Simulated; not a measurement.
## Guessed and relaxed cells of W₂O

The cell of W₂O is invented: species swapped into a database cell of WS2 (P6_3/mmc, No. 194), with O on the W sites and W on the S sites. Lengths were set from tabulated atomic sizes, so they are only a guess.

start.cif

```cif
data_structure
_symmetry_space_group_name_H-M 'P6_3/mmc'
_symmetry_Int_Tables_number 194
_cell_length_a 2.7927
_cell_length_b 2.7927
_cell_length_c 10.9778
_cell_angle_alpha 90.000
_cell_angle_beta 90.000
_cell_angle_gamma 120.000
_cell_volume 74.15
loop_
_atom_site_label
_atom_site_type_symbol
_atom_site_symmetry_multiplicity
_atom_site_Wyckoff_symbol
_atom_site_fract_x
_atom_site_fract_y
_atom_site_fract_z
_atom_site_occupancy
W1 W 4 f 0.33333 0.66667 0.62500 1
O1 O 2 c 0.33333 0.66667 0.25000 1
```

Computed with DFT PBE, scalar-relativistic, plane waves, PAW. Cutoff 420 eV, Gaussian smearing, Γ-centred meshes. Cell and atoms relax first on a coarse mesh, the cell is then made exact in the group found at 0.06 to 0.08 Å, and last on a converged mesh; the steps can't lower the symmetry of their start. No spin polarisation.

end.cif

```cif
data_structure
_symmetry_space_group_name_H-M 'P6_3/mmc'
_symmetry_Int_Tables_number 194
_cell_length_a 2.9332
_cell_length_b 2.9332
_cell_length_c 10.2167
_cell_angle_alpha 90.000
_cell_angle_beta 90.000
_cell_angle_gamma 120.000
_cell_volume 76.13
loop_
_atom_site_label
_atom_site_type_symbol
_atom_site_symmetry_multiplicity
_atom_site_Wyckoff_symbol
_atom_site_fract_x
_atom_site_fract_y
_atom_site_fract_z
_atom_site_occupancy
W1 W 4 f 0.33333 0.66667 0.60068 1
O1 O 2 c 0.33333 0.66667 0.25000 1
```

The symmetry stays P6_3/mmc (No. 194). The end has the anti-2H molybdenite type. The volume per atom grows by 2.7 %, from 12.4 to 12.7 Å³. The shortest distance goes from 2.12 Å (W–O) to 2.28 Å (W–O). The ratio c/a of the conventional cell changes by a factor of 0.89.

- Volume per atom: 12.69 Å³
- Density: 16.74 g/cm³
- Energy over the elements: −0.40 eV/atom
- Gap on the 12×12×4 mesh of the 6-atom cell: 0 eV (a metal)

Energies over the elements count from the elements' standard structures at the same level (O₂ as a molecule), with no fitted energy shifts.

The last run used Gaussian smearing of 0.10 eV. These runs have no spin–orbit coupling, which can matter for W. The cell is a metal run without spin; a magnetic state may lie lower. Symmetry constrained the relaxation, so the result can be a saddle point. Another cell of the same search, in P3m1, lies 242 meV/atom lower, so this cell isn't the stable form at this level.

Wall times with 6 atoms in the input, where recorded: PBE single point, 6.2 s; PBE cell relaxation (3 runs), 22 s to 5 min each. They ran on one thread of Arm Neoverse V1. Launch command: `dft run input.yaml --threads 1 --pin off --max-ram 2560MiB --backend cpu --events-out ev --progress --plain --runs-dir out`. The times give a sense of scale, and aren't a controlled comparison. The hosts were shared, and the program was a development build.
